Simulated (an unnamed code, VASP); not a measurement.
# One calculation of Re, two programs

```
CELL_PARAMETERS angstrom
0.00000 2.70824 2.70824
2.70824 0.00000 2.70824
2.70824 2.70824 0.00000
ATOMIC_POSITIONS crystal
Re 0.12500 0.12500 0.12500
Re 0.87500 0.87500 0.87500
```

The cell was built by a generator and needn't be a form met in nature.

Alike in both runs: task relaxation of cell and atoms; functional BLYP; k mesh 10 × 10 × 10; occupations fermi-dirac, width 0.1 eV; no spin polarisation.

|  | VASP | unnamed code |
| --- | --- | --- |
| version | VASP 6.6.1 | unnamed code |
| potentials or method | VASP PAW PBE potentials, release 64 (Re) | plane waves (420 eV) with PAW, scalar-relativistic |
| plane-wave cutoff (eV) | 600 | 420 |
| valence electrons in the cell | 14 | 30 |

|  | VASP | unnamed code | unnamed code less VASP |
| --- | --- | --- | --- |
| relaxed volume (Å³/atom) | 23.39 | 23.45 | +0.063 |
| relaxed cell length with the largest relative difference (Å) | 4.044 | 4.048 | +0.0036 |
| energy change over the relaxation (meV/atom) | -350 | -368 | -18.0 |

The two sets of potentials don't hold the same shells in valence.

Caveats: the volume moved by over 15 %; the PAW data sets were made with another functional, which shifts forces and pressure a little (VASP). The runs have no spin-orbit coupling, so splittings on Re are missing.

Time and hardware:

|  | VASP | unnamed code |
| --- | --- | --- |
| wall time | not given | 4.2 s |
| run on | 1 core | 2 threads |
| processor | Intel Xeon 6975P-C (Granite Rapids) | Intel Xeon 6975P-C (Granite Rapids) |
| launch command | `mpirun -np 1 vasp_std > vasp.out` | `dft run input.yaml --threads 2 --pin off --max-ram 5120MiB --backend cpu --events-out ev --progress --plain --runs-dir out` |

Each time is that of a single run on a host shared with other jobs, which can slow it. The unnamed code's time covers its whole relaxation, of 7 steps. The unnamed code was a development build. These times show the scale of the cost.
